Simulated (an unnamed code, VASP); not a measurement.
## CdTe (CdTe(110)): VASP beside the unnamed code

Aim: how closely do two programs agree when they are given the same cell, functional and k mesh? The structure shown is the end of the VASP relaxation below.

Calculated with the unnamed code; plane waves, with VASP 6.6.1 beside it; single point at PBE and band structure at PBE.

**1. Starting point**

The cell holds 18 atoms: 9 Cd and 9 Te. Its edges and angles: a = 4.674 Å, b = 6.610 Å, c = 34.696 Å, α = 90.0°, β = 90.0°, γ = 90.0°. It derives from CdTe. As first built, before any earlier steps moved the atoms (in the runner's words): 9 layers, cut at this functional's lattice. Vacuum lies along c.

**2. VASP: relaxation, PBE**

This run makes the geometry at which the two programs are then compared.

Lines of VASP's logs that name or quote its potential files are left out.

Contents of INCAR:

```
SYSTEM = CdTe
PREC = Normal
ENCUT = 320
EDIFF = 1E-05
NELM = 120
ISMEAR = 0
SIGMA = 0.03
LREAL = Auto
ALGO = Fast
GGA = PE
NBANDS = 100
LORBIT = 11
LWAVE = .FALSE.
LCHARG = .FALSE.
KPAR = 2
NCORE = 2
IBRION = 2
NSW = 60
ISIF = 2
EDIFFG = -0.03
POTIM = 0.4
MAXMIX = 40
IDIPOL = 3
LDIPOL = .TRUE.
DIPOL = 0.5 0.5 0.5
```

Contents of POSCAR:

```
CdTe
1.0
    4.6740784271      0.0000000000      0.0000000000
    0.0000000000      6.6101451032      0.0000000000
    0.0000000000      0.0000000000     34.6963137084
Cd Te
9 9
Direct
    0.0000000000      0.0000000000      0.2305720400
    0.5000000000      0.5000000000      0.2979290300
    0.0000000000      0.0000000000      0.3652860200
    0.5000000000      0.5000000000      0.4326430100
    0.0000000000      0.0000000000      0.5000000000
    0.5000000000      0.5000000000      0.5673569900
    0.0000000000      0.0000000000      0.6347139800
    0.5000000000      0.5000000000      0.7020709700
    0.0000000000      0.0000000000      0.7694279600
    0.0000000000      0.7500000000      0.2979290300
    0.5000000000      0.2500000000      0.2305720400
    0.0000000000      0.7500000000      0.4326430100
    0.5000000000      0.2500000000      0.3652860200
    0.0000000000      0.7500000000      0.5673569900
    0.5000000000      0.2500000000      0.5000000000
    0.0000000000      0.7500000000      0.7020709700
    0.5000000000      0.2500000000      0.6347139800
    0.5000000000      0.2500000000      0.7694279600
```

Contents of KPOINTS:

```
Automatic mesh
0
Gamma
5 4 1
0 0 0
```

PAW data sets: Cd and Te (PBE family, release 64).

Launch:

```bash
$ mpirun -np 4 vasp_std
```

Numbers of over 12 decimals in the logs are rounded to 6 here.

The program printed:

```text
[banner, memory and clock lines left out]
running    4 mpi-ranks, on    1 nodes
 distrk:  each k-point on    2 cores,    2 groups
 distr:  one band on    2 cores,    1 groups

 POSCAR found type information on POSCAR CdTe
 POSCAR found :  2 types and      18 ions
 LDA part: xc-table for (Slater+PW92), standard interpolation
 POSCAR, INCAR and KPOINTS ok, starting setup
 FFT: planning ... GRIDC
 FFT: planning ... GRID_SOFT
 FFT: planning ... GRID
 WAVECAR not read
 entering main loop
       N       E                     dE             d eps       ncg     rms          rms(c)
DAV:   1     0.939464682205E+03    0.93946E+03   -0.51013E+04  1832   0.894E+02
DAV:   2     0.276519051427E+02   -0.91181E+03   -0.88025E+03  2100   0.255E+02
DAV:   3    -0.422801029364E+02   -0.69932E+02   -0.69351E+02  2012   0.706E+01
DAV:   4    -0.443083853734E+02   -0.20283E+01   -0.20238E+01  2224   0.110E+01
DAV:   5    -0.443599335376E+02   -0.51548E-01   -0.51534E-01  2140   0.186E+00    0.152E+01
RMM:   6    -0.418629306000E+02    0.24970E+01   -0.50664E+00  1800   0.599E+00    0.122E+01
RMM:   7    -0.416819401447E+02    0.18099E+00   -0.30180E+00  1800   0.317E+00    0.262E+00
RMM:   8    -0.416402711172E+02    0.41669E-01   -0.19428E-01  1800   0.122E+00    0.122E+00
RMM:   9    -0.416349618213E+02    0.53093E-02   -0.63918E-02  1800   0.520E-01    0.567E-01
RMM:  10    -0.416361814820E+02   -0.12197E-02   -0.73626E-03  1868   0.271E-01    0.166E-01
RMM:  11    -0.416370537788E+02   -0.87230E-03   -0.16286E-03  1878   0.908E-02    0.876E-02
RMM:  12    -0.416376835721E+02   -0.62979E-03   -0.51566E-04  1811   0.668E-02    0.451E-02
RMM:  13    -0.416378391603E+02   -0.15559E-03   -0.13548E-04  1454   0.257E-02    0.408E-02
RMM:  14    -0.416377722992E+02    0.66861E-04   -0.19071E-05  1163   0.110E-02    0.546E-02
RMM:  15    -0.416380787675E+02   -0.30647E-03   -0.65845E-05  1299   0.154E-02    0.145E-02
RMM:  16    -0.416381300190E+02   -0.51251E-04   -0.75828E-06  1103   0.604E-03    0.840E-03
RMM:  17    -0.416381713818E+02   -0.41363E-04   -0.46740E-06  1049   0.415E-03    0.211E-03
RMM:  18    -0.416381801513E+02   -0.87695E-05   -0.89678E-07   543   0.210E-03
   1 F= -.41638180E+02 E0= -.41638180E+02  d E =-.416382E+02
[... from here on, the cycles between the ionic steps are left out ...]
   2 F= -.41757511E+02 E0= -.41757511E+02  d E =-.119331E+00
   3 F= -.42002552E+02 E0= -.42002552E+02  d E =-.364372E+00
  20 F= -.42484304E+02 E0= -.42484304E+02  d E =-.167570E-02
  21 F= -.42484308E+02 E0= -.42484308E+02  d E =-.167917E-02
  22 F= -.42484292E+02 E0= -.42484292E+02  d E =-.166296E-02
  23 F= -.42484291E+02 E0= -.42484291E+02  d E =-.166222E-02
  24 F= -.42485669E+02 E0= -.42485669E+02  d E =-.137816E-02
  25 F= -.42485933E+02 E0= -.42485933E+02  d E =-.164180E-02
  26 F= -.42486014E+02 E0= -.42486014E+02  d E =-.172306E-02
  27 F= -.42485936E+02 E0= -.42485936E+02  d E =-.164484E-02
  28 F= -.42485966E+02 E0= -.42485966E+02  d E =-.167475E-02
  29 F= -.42486876E+02 E0= -.42486876E+02  d E =-.910079E-03
  30 F= -.42486880E+02 E0= -.42486880E+02  d E =-.914279E-03
 curvature:  -5.25 expect dE=-0.102E-02 dE for cont linesearch -0.691E-05
 trial: gam= 0.48353 g(F)=  0.195E-03 g(S)=  0.000E+00 ort =-0.381E-04 (trialstep = 0.398E+01)
 search vector abs. value=  0.416E-03
 bond charge predicted
       N       E                     dE             d eps       ncg     rms          rms(c)
DAV:   1    -0.424865122157E+02    0.36525E-03   -0.97555E-01  1828   0.290E+00    0.172E-01
RMM:   2    -0.424871248427E+02   -0.61263E-03   -0.93219E-03  1800   0.301E-01    0.158E-01
RMM:   3    -0.424871034822E+02    0.21361E-04   -0.12535E-03  1800   0.113E-01    0.130E-01
RMM:   4    -0.424872311635E+02   -0.12768E-03   -0.27436E-04  1803   0.507E-02    0.107E-01
RMM:   5    -0.424873067712E+02   -0.75608E-04   -0.56338E-05  1359   0.234E-02    0.965E-02
RMM:   6    -0.424873266747E+02   -0.19903E-04   -0.14552E-05  1130   0.106E-02    0.833E-02
RMM:   7    -0.424873295777E+02   -0.29030E-05   -0.60301E-06  1072   0.644E-03
  31 F= -.42487330E+02 E0= -.42487330E+02  d E =-.449695E-03
 trial-energy change:   -0.000450  1 .order   -0.000453   -0.000703   -0.000203
 step:   5.6065(harm=  5.6065)  dis= 0.00915  next Energy=   -42.487374 (dE=-0.494E-03)
 reached required accuracy - stopping structural energy minimisation
```

From OUTCAR (step 2):

```text
ion  position               nearest neighbor table
   1  0.000  0.000  0.231-  11 2.86  11 2.86  10 2.86
   2  0.500  0.500  0.298-  10 2.86  10 2.86  13 2.86  11 2.86
   3  0.000  0.000  0.365-  13 2.86  13 2.86  10 2.86  12 2.86
   4  0.500  0.500  0.433-  12 2.86  12 2.86  15 2.86  13 2.86
   5  0.000  0.000  0.500-  15 2.86  15 2.86  12 2.86  14 2.86
   6  0.500  0.500  0.567-  14 2.86  14 2.86  17 2.86  15 2.86
   7  0.000  0.000  0.635-  17 2.86  17 2.86  14 2.86  16 2.86
   8  0.500  0.500  0.702-  16 2.86  16 2.86  18 2.86  17 2.86
   9  0.000  0.000  0.769-  18 2.86  18 2.86  16 2.86
  10  0.000  0.750  0.298-   2 2.86   2 2.86   3 2.86   1 2.86
  11  0.500  0.250  0.231-   1 2.86   1 2.86   2 2.86
  12  0.000  0.750  0.433-   4 2.86   4 2.86   5 2.86   3 2.86
  13  0.500  0.250  0.365-   3 2.86   3 2.86   4 2.86   2 2.86
  14  0.000  0.750  0.567-   6 2.86   6 2.86   7 2.86   5 2.86
  15  0.500  0.250  0.500-   5 2.86   5 2.86   6 2.86   4 2.86
  16  0.000  0.750  0.702-   8 2.86   8 2.86   9 2.86   7 2.86
  17  0.500  0.250  0.635-   7 2.86   7 2.86   8 2.86   6 2.86
  18  0.500  0.250  0.769-   9 2.86   9 2.86   8 2.86

  LATTYP: Found a simple orthorhombic cell.
 ALAT       =     4.6740784271
 B/A-ratio  =     1.4142135624
 C/A-ratio  =     7.4231346884

 Subroutine GETGRP returns: Found  4 space group operations
 (whereof  4 operations were pure point group operations)

The static configuration has the point symmetry C_2v.

 Found      9 irreducible k-points:

   k-points           NKPTS =      9   k-points in BZ     NKDIM =      9   number of bands    NBANDS=    100

   dimension x,y,z NGX =    20 NGY =   30 NGZ =  160
   dimension x,y,z NGXF=    40 NGYF=   60 NGZF=  320

   ENCUT  =  320.0 eV  23.52 Ry    4.85 a.u.   6.82  9.64 50.61*2*pi/ulx,y,z

   NELECT =     162.0000    total number of electrons

 k-points in reciprocal lattice and weights: Automatic mesh
   0.00000000  0.00000000  0.00000000       0.050
   0.20000000  0.00000000  0.00000000       0.100
   0.40000000  0.00000000  0.00000000       0.100
   0.00000000  0.25000000  0.00000000       0.100
   0.20000000  0.25000000  0.00000000       0.200
   0.40000000  0.25000000  0.00000000       0.200
   0.00000000  0.50000000  0.00000000       0.050
   0.20000000  0.50000000  0.00000000       0.100
   0.40000000  0.50000000  0.00000000       0.100

 dipolmoment           0.000000      0.000000      0.000000 electrons x Angstroem

 average (electrostatic) potential at core
       1 -42.2913       2 -42.1814       3 -42.1948       4 -42.1961       5 -42.1884
       6 -42.1961       7 -42.1948       8 -42.1814       9 -42.2913      10 -94.5731
      11 -94.3378      12 -94.5349      13 -94.5220      14 -94.5349      15 -94.5268
      16 -94.5731      17 -94.5220      18 -94.3378

 E-fermi :  -0.7968

 k-point     1 :       0.0000    0.0000    0.0000
  band No.  band energies     occupation
    ...
     77      -1.1690      2.00000
     78      -1.1430      2.00000
     79      -1.0695      2.00000
     80      -1.0137      2.00000
     81      -0.9547      2.00000
     82      -0.0140      0.00000
     83       0.5923      0.00000
     84       1.0783      0.00000
     85       1.4389      0.00000
     86       1.6782      0.00000
    ...

 k-point     2 :       0.2000    0.0000    0.0000
  band No.  band energies     occupation
    ...
     77      -1.7698      2.00000
     78      -1.5669      2.00000
     79      -1.5609      2.00000
     80      -1.4161      2.00000
     81      -1.2400      2.00000
     82       1.0085      0.00000
     83       1.3829      0.00000
     84       1.7280      0.00000
     85       1.9079      0.00000
     86       1.9743      0.00000
    ...

 k-point     3 :       0.4000    0.0000    0.0000
  band No.  band energies     occupation
    ...
     77      -2.0878      2.00000
     78      -2.0665      2.00000
     79      -1.9137      2.00000
     80      -1.7651      2.00000
     81      -1.5362      2.00000
     82       1.4406      0.00000
     83       1.4474      0.00000
     84       1.7789      0.00000
     85       1.8154      0.00000
     86       1.8484      0.00000
    ...

  Total       -1.1381984     -0.7905601     -0.8933727      0.0000000      0.0000000      0.0000000
  in kB       -1.7011329     -1.1815582     -1.3352203      0.0000000      0.0000000      0.0000000
  external PRESSURE =      -1.4059705 kB  Pullay stress =       0.0000000 kB

  energy-cutoff  :      320.00
  volume of cell :     1071.99
      direct lattice vectors                 reciprocal lattice vectors
     4.674078427  0.000000000  0.000000000     0.213945918  0.000000000  0.000000000
     0.000000000  6.610145103  0.000000000     0.000000000  0.151282609  0.000000000
     0.000000000  0.000000000 34.696313708     0.000000000  0.000000000  0.028821506

 POSITION                                       TOTAL-FORCE (eV/Angst)
 -----------------------------------------------------------------------------------
      0.00000      0.39149      8.52092         0.000000     -0.001403     -0.005489
      2.33704      3.18331     10.14827        -0.000000      0.011195      0.014826
      0.00000      6.54810     12.67948         0.000000      0.006597      0.003378
      2.33704      3.24334     14.96238         0.000000     -0.003958      0.012783
      0.00000      6.57742     17.34816         0.000000     -0.022302      0.000000
      2.33704      3.24334     19.73394        -0.000000     -0.003958     -0.012783
      0.00000      6.54810     22.01683         0.000000      0.006597     -0.003378
      2.33704      3.18331     24.54805         0.000000      0.011195     -0.014826
      0.00000      0.39149     26.17539         0.000000     -0.001403      0.005489
      0.00000      4.86373     10.34053        -0.000000      0.003701     -0.015764
      2.33704      1.72282      7.71444         0.000000      0.001222      0.011093
      0.00000      4.90446     15.01263         0.000000      0.000217     -0.005328
      2.33704      1.61329     12.59876         0.000000     -0.008527     -0.014909
      0.00000      4.90446     19.68368         0.000000      0.000217      0.005328
      2.33704      1.62536     17.34816         0.000000      0.004215      0.000000
      0.00000      4.86373     24.35578        -0.000000      0.003701      0.015764
      2.33704      1.61329     22.09755         0.000000     -0.008527      0.014909
      2.33704      1.72282     26.98188         0.000000      0.001222     -0.011093
 -----------------------------------------------------------------------------------
    total drift:                                0.000000      0.078932     -0.000017

  FREE ENERGIE OF THE ION-ELECTRON SYSTEM (eV)
  ---------------------------------------------------
  free  energy   TOTEN  =       -42.4873295777 eV

  energy  without entropy=      -42.4873295777  energy(sigma->0) =      -42.48732958

 reached required accuracy - stopping structural energy minimisation

 vacuum level on the upper side and lower side of the slab         3.916         3.916

 total charge
# of ion       s       p       d       tot
------------------------------------------
    1        0.502   0.252   9.504  10.258
    2        0.462   0.280   9.508  10.250
    3        0.462   0.282   9.508  10.252
    4        0.462   0.280   9.509  10.251
    5        0.463   0.282   9.508  10.253
    6        0.462   0.280   9.509  10.251
    7        0.462   0.282   9.508  10.252
    8        0.462   0.280   9.508  10.250
    9        0.502   0.252   9.504  10.258
   10        1.354   2.031   0.018   3.403
   11        1.371   1.993   0.016   3.380
   12        1.354   2.032   0.018   3.403
   13        1.354   2.026   0.017   3.397
   14        1.354   2.032   0.018   3.403
   15        1.354   2.029   0.017   3.400
   16        1.354   2.031   0.018   3.403
   17        1.354   2.026   0.017   3.397
   18        1.371   1.993   0.016   3.380
--------------------------------------------------
tot         16.460  20.661  85.720 122.840

[... 3 further parts left out ...]
```

CONTCAR:

```
CdTe
   1.00000000000000
     4.6740784271000004    0.0000000000000000    0.0000000000000000
     0.0000000000000000    6.6101451031999998    0.0000000000000000
     0.0000000000000000    0.0000000000000000   34.6963137083999982
  Cd              Te
     9     9
Direct
     0.0000000000000000    0.0592250297569575    0.2455858733531026
     0.5000000000000000    0.4815790022590047    0.2924882986116893
     0.0000000000000000    0.9906130204293856    0.3654418070187399
     0.5000000000000000    0.4906615834205176    0.4312382181015728
     0.0000000000000000    0.9950488611345828    0.5000000000000000
     0.5000000000000000    0.4906615834205176    0.5687617818984273
     0.0000000000000000    0.9906130204293856    0.6345581929812600
     0.5000000000000000    0.4815790022590047    0.7075117013883109
     0.0000000000000000    0.0592250297569575    0.7544141266468972
     0.0000000000000000    0.7357971994147970    0.2980296404302645
     0.5000000000000000    0.2606327474332639    0.2223417031862350
     0.0000000000000000    0.7419593239756040    0.4326866292025380
     0.5000000000000000    0.2440630582387003    0.3631152869941623
     0.0000000000000000    0.7419593239756040    0.5673133707974619
     0.5000000000000000    0.2458892090089551    0.5000000000000000
     0.0000000000000000    0.7357971994147970    0.7019703595697359
     0.5000000000000000    0.2440630582387003    0.6368847130058374
     0.5000000000000000    0.2606327474332639    0.7776582968137650
```

(Part 1 of 3 ends here.)

[Lines on the potential files, build, host, timing and source positions are cut from VASP's logs without a mark.]

[Logs are printed without paths, hosts, clocks, repeated set-up lines and the standing remarks that a program may print on its own settings, such as how far it seeks lower states.]

[Hosts, paths, dates, database ids (printed as entryN), source tags and the programs' standing remarks are cut or masked in the printed files.]
